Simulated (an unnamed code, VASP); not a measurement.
**Two plane-wave programs on Mn**

```
CELL_PARAMETERS angstrom
3.66719 0.00000 0.00000
-1.83359 3.17588 0.00000
0.00000 0.00000 4.29087
ATOMIC_POSITIONS crystal
Mn 0.00000 0.00000 0.25000
Mn 0.00000 0.00000 0.75000
Mn 0.33333 0.66667 0.75000
Mn 0.66667 0.33333 0.25000
```

Alike in both runs: functional r2SCAN; k mesh 15 × 15 × 12; occupations gaussian, width 0.1 eV; no spin polarisation.

The unnamed code relaxed the structure, and its values are those at the end. VASP's run is a single point on that final structure, the one shown.

```csv
,VASP,unnamed code
version,VASP 6.6.1,unnamed code
potentials or method,"VASP PAW PBE potentials, release 64 (Mn_pv)","scalar-relativistic, plane waves, PAW"
plane-wave cutoff (eV),520,500
valence electrons in the cell,52,60
```

The unnamed code gave:

- gap on the k mesh at the Fermi level (eV): none
- pressure (GPa): 0.0

Question: Estimate VASP's values.

Answer: gap on the k mesh at the Fermi level (eV): none; pressure (GPa): 1.2.

A gap of «none» marks a metal or a gap that the smearing closes. With one functional, cell and mesh, what is left measures potentials, basis and numerics. The two sets of potentials don't hold the same shells in valence.

Caveats: the PAW data sets were made with another functional, which shifts forces and pressure a little (VASP); the run has no spin polarisation. Spin polarisation is off, so any magnetic state and its effect on volume and gap are missing.
